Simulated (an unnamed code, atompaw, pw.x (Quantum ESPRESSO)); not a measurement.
**From atom to crystal: PAW (atompaw) potential for B**

B (Z = 5), PAW, made with atompaw 4.2.0.5 (PBE, scalar-relativistic). Core [He], reference 2s2 2p1. Waves: 2s (bound): rc 1.55 bohr; 2s channel at 2.6 Ry: rc 1.80 bohr; 2p (bound): rc 1.80 bohr; 2p channel at 3.9 Ry: rc 1.80 bohr. Local part: bessel scheme, radius 1.35 bohr. Core correction: smooth core density matched at 1.35 bohr. Augmentation charge: besselshape compensation charge, radius 1.35 bohr; PAW radius 1.80 bohr; waves and projectors: custom rrkj vanderbiltortho.

Crystal test: fcc B in pw.x 7.5, no spin, 18³ k-points, Fermi–Dirac smearing 0.01 Ry, cutoffs 40/400 Ry. The reference is all-electron LAPW (unnamed code) with the same functional, mesh and smearing; V0 and B0 come from Birch–Murnaghan fits to the pressures at five volumes. Errors are pseudo minus all-electron; Δ is the rms difference of the E(V) curves that follow from these fits, minima aligned, over ±6 % about the mean V0. Mesh and smearing are coarse, so the numbers serve the comparison and aren't converged zero-temperature values; the lattice is a test structure that the element need not adopt.

```tsv
V (Å³/atom)	P all-electron (GPa)	P pseudo (GPa)
5.603	14.83	20.74
5.751	6.76	12.18
5.898	-0.40	4.58
6.045	-6.74	-2.16
6.193	-12.37	-8.14
```

All-electron: a0 = 2.867 Å (V0 = 5.89 Å³/atom), B0 = 270.8 GPa.

Pseudopotential: mean pressure error (GPa): +5.03; a0 (Å): 2.884; a0 error (%): +0.60; B0 error (%): -0.8; Δ (meV/atom): 6.3. This is a poor potential for the solid.

At the middle volume, how do free energy and pressure move when the wave cutoff is lowered (ecutrho held at 400 Ry)?

```tsv
cutoff (Ry)	shift of F (meV/atom)	shift of P (GPa)
18	+43.8	+1.23
24	+27.8	+0.39
32	+9.8	-0.62
```

The run at the middle volume (195 k-points, 5 iterations) took about 1.7 s on one core of a shared host (AMD EPYC 9R45 96-Core Processor, 96 threads, 376 GiB, load 46).
